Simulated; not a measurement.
Method: DFT PBE, scalar-relativistic, plane waves, PAW. All cells share a 420 eV cutoff and Γ-centred k meshes spaced at most about 0.3 Å⁻¹ (about 0.25 or finer for metals, 2π included). No spin polarisation in the final relaxations.

All energies are static (0 K, no zero-point motion). All come from trial cells, and lower structures may exist.

Question: These unrelaxed guesses for Ta5TiN6 are each relaxed within their symmetry. Order them by the energy at which they end, lowest first.
A.

```
Ti Ta N
1.0
     5.47887    0.00000    0.00000
    -2.73944    4.74484    0.00000
     0.00000    0.00000    6.14563
Ti Ta N
1 5 6
Direct
  0.00000 0.00000 0.00000
  0.00000 0.00000 0.50000
  0.33333 0.66667 0.25000
  0.33333 0.66667 0.75000
  0.66667 0.33333 0.25000
  0.66667 0.33333 0.75000
  0.50000 0.00000 0.00000
  0.50000 0.00000 0.50000
  0.50000 0.50000 0.00000
  0.50000 0.50000 0.50000
  0.00000 0.50000 0.00000
  0.00000 0.50000 0.50000
```

B.

```
Ti Ta N
1.0
     3.35182    0.00000    0.00000
     0.00000    3.35182    0.00000
     0.00000    0.00000   14.22058
Ti Ta N
1 5 6
Cartesian
  1.6759 1.6759 7.1103
  0.0000 0.0000 0.0000
  1.6759 1.6759 2.3701
  0.0000 0.0000 4.7402
  0.0000 0.0000 9.4804
  1.6759 1.6759 11.8505
  0.0000 0.0000 11.8505
  1.6759 1.6759 0.0000
  0.0000 0.0000 2.3701
  1.6759 1.6759 4.7402
  0.0000 0.0000 7.1103
  1.6759 1.6759 9.4804
```

Answer: B (ends in P4/mmm, 0 meV/atom), A (ends in P6/mmm, 203 meV/atom).

These runs have no spin–orbit coupling, which can matter for Ta. Cells relaxed within their symmetry can be saddle points. Some candidate types were left out of the draw beforehand, so a known form may be missing.

Cost: of two of the runs behind this (PBE cell relaxation; inputs of 12 atoms), the shorter took 2.4 min of wall time and the longer 4.3 min, on one thread of Arm Neoverse V2. Launch command: `dft run input.yaml --threads 1 --pin off --max-ram 2560MiB --backend cpu --events-out ev --progress --plain --runs-dir out`. The hosts were shared, and the program was a development build.
